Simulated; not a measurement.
A crystal relaxed with r2SCAN in a plane-wave code has space group I4_1/amd:1 (No. 141) and a = 4.866 Å, c = 9.790 Å.

```
atom  site       x       y       z
  Sr    4a  0.0000  0.5000  0.2500
   N    8e  0.5000  0.0000  0.4702
  Xx    4b  0.5000  0.0000  0.2500
```

With r2SCAN the valence top lies at Γ–X (0.20 of the way from Γ) and the conduction bottom at Γ, 0.32 eV higher; the smallest vertical gap, at Γ, is 0.37 eV. With PBE the bands overlap by 0.03 eV (counted from 1, band 46 peaks at Γ–X (0.20 of the way from Γ) and band 47 bottoms out at Γ): no gap. Meshes: r2SCAN 8×8×8, PBE 8×8×8.

**Question.** Which element is Xx?
A. Sn
B. Hf
C. Zr
D. Ti

**Answer.** B. Xx is Hf: SrHfN₂, ordered on the rocksalt lattice (I4_1/amd) with 8 atoms a cell. Around Sr lie 6 N at 2.45–2.74 Å; around N lie 3 Hf at 2.16–2.45 Å and 3 Sr at 2.45–2.74 Å; around Hf lie 6 N at 2.16–2.45 Å.

(Calculated; spin-unpolarised; the phase may be known or hypothetical.)

Spin-orbit coupling is left out, which matters wherever the heavy atoms make up the band edges.

Where an edge lies off the special points, it is a point of the mesh or the k point where a search put PBE's edge or least direct gap, reused for the other functionals, whose own edges may lie a little apart; PBE's own value is read along its path and can be a few hundredths of an eV high.

Gaps or overlaps of about a tenth of an eV are at the limit of these meshes: between the points read a gap can be smaller or closed.
